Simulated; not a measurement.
Level of theory: DFT PBE, scalar-relativistic, plane waves, PAW. All cells share a 420 eV cutoff and Γ-centred k meshes spaced at most about 0.3 Å⁻¹ (2π included). No spin polarisation.

The zero of energy is the elements' standard structures at the same level (N₂ as a molecule); no fitted shifts are applied.

Temperature and zero-point effects are left out. The comparison covers the computed candidates alone. Kohn–Sham gaps at this level usually fall short of measured ones.

A search for ScAl2N3 gave 4 distinct relaxed structures. Coordination counts N atoms around Al and Sc (those within 1.25 times the shortest such distance or 1.15 times the sum of covalent radii). Cells relaxed within their symmetry can be saddle points.

Q: What is the best candidate for ScAl2N3?

A: The one with Sc and Al ordered on wurtzite sites, space group Cmc2_1 (No. 36), reached from: Sc and Al ordered on wurtzite sites. It has a = 9.877 Å, b = 5.681 Å, c = 5.021 Å, 11.7 Å³/atom, a gap of 2.98 eV on the mesh. Sc is surrounded by 4 N at 2.10–2.17 Å, 1 N at 2.85 Å, 8 Al at 3.09–3.25 Å and 2 Sc at 3.22 Å; Al has 4 N at 1.90–1.93 Å, 4 Sc at 3.09–3.25 Å, 6 Al at 3.11–3.24 Å and 1 N at 3.12 Å; N on a site of symmetry 1 has 3 Al at 1.90 Å and 1 Sc at 2.10 Å; around N on a site of symmetry m lie 2 Al at 1.93 Å and 2 Sc at 2.12–2.17 Å. Its energy over the elements is −1.437 eV/atom. It lies below the elements, which doesn't yet make it stable against other compounds or structures. An observed structure of this formula, if there is one, may be missing.

```
CELL_PARAMETERS angstrom
4.93861 -2.84034 0.00000
4.93861 2.84034 0.00000
0.00000 0.00000 5.02100
ATOMIC_POSITIONS crystal
Sc 0.32224 0.67776 0.48090
Sc 0.67776 0.32224 0.98090
Al 0.00670 0.33570 0.49733
Al 0.66430 0.99330 0.49733
Al 0.33570 0.00670 0.99733
Al 0.99330 0.66430 0.99733
N 0.02937 0.33247 0.87596
N 0.66753 0.97062 0.87596
N 0.30918 0.69081 0.91250
N 0.33247 0.02937 0.37596
N 0.97062 0.66753 0.37596
N 0.69081 0.30918 0.41250
```

Q: How much higher is the P-3m1 structure with 9.5 Å³/atom and coordination Sc 6, Al 6 (reached from: Sc and Al ordered on rock salt sites)?

A: 88 meV/atom. Its gap on the mesh is 1.07 eV.

Q: How much higher is the I4/mmm structure with 9.6 Å³/atom and coordination Sc 6, Al 6 (reached from: Sc and Al ordered on rock salt sites)?

A: 129 meV/atom. Its gap on the mesh is 0.73 eV.
